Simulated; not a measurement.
This run works on a generated trial structure, not on a known crystal.

Input and command of a plane-wave DFT calculation:

```yaml
crystal:
  lattice:
    - [0.0, 2.5005493, 7.05693433]
    - [2.12969165, 0.0, 7.05693433]
    - [2.12969165, 2.5005493, 0.0]
  atoms:
    - { symbol: Sc, position: [0.32969868, 0.32969868, 0.67030132] }
    - { symbol: Sc, position: [0.67030132, 0.67030132, 0.32969868] }
    - { symbol: Te, position: [0.0, 0.0, 0.0] }
basis:
  ecutwfc: 420
kpoints:
  mp_grid: { grid: [6, 6, 6] }
hamiltonian:
  xc: pbe
scf:
  occupations: { method: gaussian, width: 0.2 }
  lower_state_search: "off"
output:
  forces: true
  stress: true
  eigenvalues: true
relax:
  adjacent_minimum: "off"
  f_tol: 0.08
  max_steps: 16
  cell: { stress_tol: 0.8 }
```

```bash
dft run input.yaml --threads 1 --pin off --max-ram 2560MiB --backend cpu --events-out ev --progress --plain --runs-dir out
```

Processor: Intel(R) Xeon(R) Processor @ 2.50GHz (Skylake/Cascade Lake), 1 thread, on a host shared with other jobs.

Q: Estimate time, memory and problem size.

A: About 2.8 min, peak memory 0.41 GiB. It solves 23 bands at 46 k points (after reduction by symmetry) with about 1349 plane waves (on the last cell), in 70 SCF iterations over 12 ionic steps.
